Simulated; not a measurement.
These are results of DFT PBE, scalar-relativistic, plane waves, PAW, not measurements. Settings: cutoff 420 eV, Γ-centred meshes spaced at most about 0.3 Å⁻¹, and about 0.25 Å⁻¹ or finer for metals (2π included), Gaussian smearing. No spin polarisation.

These are static total energies at zero pressure.

Two forms of NaSr₂ were relaxed alike.

A.

```xyz
3
Lattice="-2.2074 2.2074 7.5529 2.2074 -2.2074 7.5529 2.2074 2.2074 -7.5529" Properties=species:S:1:pos:R:3 pbc="T T T"
Na    0.0000    0.0000    0.0000
Sr    0.0000    0.0000    9.8856
Sr    0.0000    0.0000    5.2201
```

B.

```xyz
3
Lattice="0.0000 4.3741 4.3741 4.3741 0.0000 4.3741 4.3741 4.3741 0.0000" Properties=species:S:1:pos:R:3 pbc="T T T"
Na    0.0000    0.0000    0.0000
Sr    6.5611    6.5611    6.5611
Sr    2.1870    2.1870    2.1870
```

Task: Which is lower in energy, and by how much?

Result: A is lower, by 217 meV/atom. A has Na and Sr ordered on bcc sites, space group I4/mmm (No. 139), 49.1 Å³/atom and no gap on its mesh; B has the fluorite type, space group Fm-3m (No. 225), 55.8 Å³/atom and no gap. Counting all near atoms (those within 1.25 times the shortest distance at each site; a plus sign parts nearer from farther groups), A has Na 8+4, Sr 13 and B has Na 8, Sr 4+6. The denser one is the lower, and pressure would at first widen the difference. In A, Na is surrounded by 8 Sr at 3.90 Å and 4 Na at 4.41 Å; Sr is surrounded by 4 Na at 3.90 Å and 9 Sr at 4.25–4.67 Å. In B, Na is surrounded by 8 Sr at 3.79 Å; Sr has 4 Na at 3.79 Å and 6 Sr at 4.37 Å. Both come from invented guesses.

Cells relaxed within their symmetry can be saddle points.
